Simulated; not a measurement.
A trial cell of AlIn5N6, before relaxation:

```
CELL_PARAMETERS angstrom
3.64149 0.00000 0.00000
-1.82075 3.15362 0.00000
0.00000 0.00000 17.83959
ATOMIC_POSITIONS crystal
Al 0.00000 0.00000 0.00000
In 0.66667 0.33333 0.66667
In 0.00000 0.00000 0.50000
In 0.33333 0.66667 0.33333
In 0.66667 0.33333 0.16667
In 0.33333 0.66667 0.83333
N 0.00000 0.00000 0.75000
N 0.33333 0.66667 0.58333
N 0.66667 0.33333 0.41667
N 0.00000 0.00000 0.25000
N 0.33333 0.66667 0.08333
N 0.66667 0.33333 0.91667
```

Method: DFT PBE, scalar-relativistic, plane waves, PAW. Cutoff 420 eV, Gaussian smearing, Γ-centred meshes. Cell and atoms relax first on a coarse mesh and then on a converged one. In between, the cell is made exact in the group found at 0.06 Å. The steps can't lower the symmetry of their start. No spin polarisation in the relaxation; trial moments died out in a coarse test.

A guess keeps its type if space group and coordination stay and the shape of the cell changes little (axis ratios within about 15 %, angles within 6°); the volume may change.

Task: Does it keep its structure type, or change into something else?

Result: It keeps its type. The symmetry stays P-3m1 (No. 164). The volume per atom shrinks by 28.2 %, from 17.1 to 12.3 Å³. The shortest distance goes from 2.57 Å (Al–N and In–N) to 2.17 Å (Al–N). The ratio c/a of the conventional cell changes by a factor of 1.01. Counting neighbours within 15 % of an atom's shortest distance, the start has Al 6, In 6, N 6 and the end Al 6, In 6, N 6.

The last run used a 12×12×4 mesh (in the run's order of axes) for its 12-atom cell and Gaussian smearing of 0.01 eV. Symmetry constrained the relaxation, so the result can be a saddle point.

Wall-clock times with 12 atoms in the input, where recorded: PBE single point (2 runs), 5.8 to 25 s each; PBE cell relaxation (2 runs), 59 s to 2.2 min each. They ran on one thread of Arm Neoverse V1. Launch command: `dft run input.yaml --threads 1 --pin off --max-ram 2560MiB --backend cpu --events-out ev --progress --plain --runs-dir out`. The times give a sense of scale, and aren't a controlled comparison. The hosts were shared, and the program was a development build.
